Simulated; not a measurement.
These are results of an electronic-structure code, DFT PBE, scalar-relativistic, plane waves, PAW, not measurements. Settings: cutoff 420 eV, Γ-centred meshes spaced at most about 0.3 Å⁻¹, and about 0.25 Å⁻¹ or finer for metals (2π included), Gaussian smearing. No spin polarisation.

Temperature and zero-point effects are left out.

Compare these two cells of Ti₃Si₄Ni, each relaxed at this level.

A.

```
CELL_PARAMETERS angstrom
3.64328 0.00000 0.00000
0.00000 6.83407 0.00000
0.00000 0.00000 4.59716
ATOMIC_POSITIONS crystal
Ti 0.00000 0.50000 0.13127
Ti 0.50000 0.00000 0.48992
Ti 0.00000 0.00000 0.00000
Si 0.00000 0.72459 0.60210
Si 0.00000 0.27541 0.60210
Si 0.50000 0.25391 0.98489
Si 0.50000 0.74609 0.98489
Ni 0.50000 0.50000 0.61083
```

B.

```
CELL_PARAMETERS angstrom
3.47397 2.00570 2.73752
-3.47397 2.00570 2.73752
0.00000 -4.01140 2.73752
ATOMIC_POSITIONS crystal
Ti 0.15185 0.63200 0.34260
Ti 0.34260 0.15185 0.63200
Ti 0.63200 0.34260 0.15185
Si 0.83463 0.37051 0.67022
Si 0.13858 0.13858 0.13858
Si 0.67022 0.83463 0.37051
Si 0.37051 0.67022 0.83463
Ni 0.85962 0.85962 0.85962
```

Task: Which form is favoured at zero pressure, and by what margin per atom?

Result: B is lower, by 20 meV/atom. A has space group Pmm2 (No. 25), 14.3 Å³/atom and no gap on its mesh; B has space group R3 (No. 146), 14.3 Å³/atom and no gap. Counting Si atoms around Ni and Ti (those within 1.25 times the shortest such distance or 1.15 times the sum of covalent radii, 1.27 where that leaves under three; a plus sign parts nearer from farther groups; a slash parts the counts of unlike sites), A has Ti 6/8, Ni 6 and B has Ti 7, Ni 1+6. A holds Si–Si chains (shortest 2.54 Å); in B the shortest Si–Si distance is 2.83 Å, near bonding range too. In A, Ti on its first site is surrounded by 6 Si at 2.57–2.65 Å, 4 Ni at 2.86–3.01 Å and 2 Si at 2.88 Å; Si on its first site has 2 Ni at 2.38 Å, 2 Si at 2.54 Å, 4 Ti at 2.62–2.67 Å, 1 Ti at 2.88 Å and 1 Si at 3.07 Å; Ni is surrounded by 6 Si at 2.38–2.41 Å and 4 Ti at 2.86–3.01 Å; 3 more sites not described. In B, Ti has 7 Si at 2.56–2.72 Å, 4 Ti at 2.91–2.98 Å and 2 Ni at 2.96–3.11 Å; Si on a site of symmetry 1 has 2 Ni at 2.53–2.67 Å, 5 Ti at 2.56–2.72 Å and 6 Si at 2.83–3.20 Å; around Ni lie 1 Si at 2.29 Å, 3 Si at 2.53 Å, 3 Si at 2.67 Å and 6 Ti at 2.96–3.11 Å; 1 more site not described. Both come from invented guesses. Shaken at random and relaxed again, B falls into a cell with space group P1 (No. 1), 64 meV/atom lower and the lowest form computed, so it is a saddle point or a shallow minimum.

The k mesh leaves some 4 meV/atom of noise in the energy of each metallic cell. Cells without such a test can be saddle points. Some candidate types were left out of the draw beforehand, so a known form may be missing.
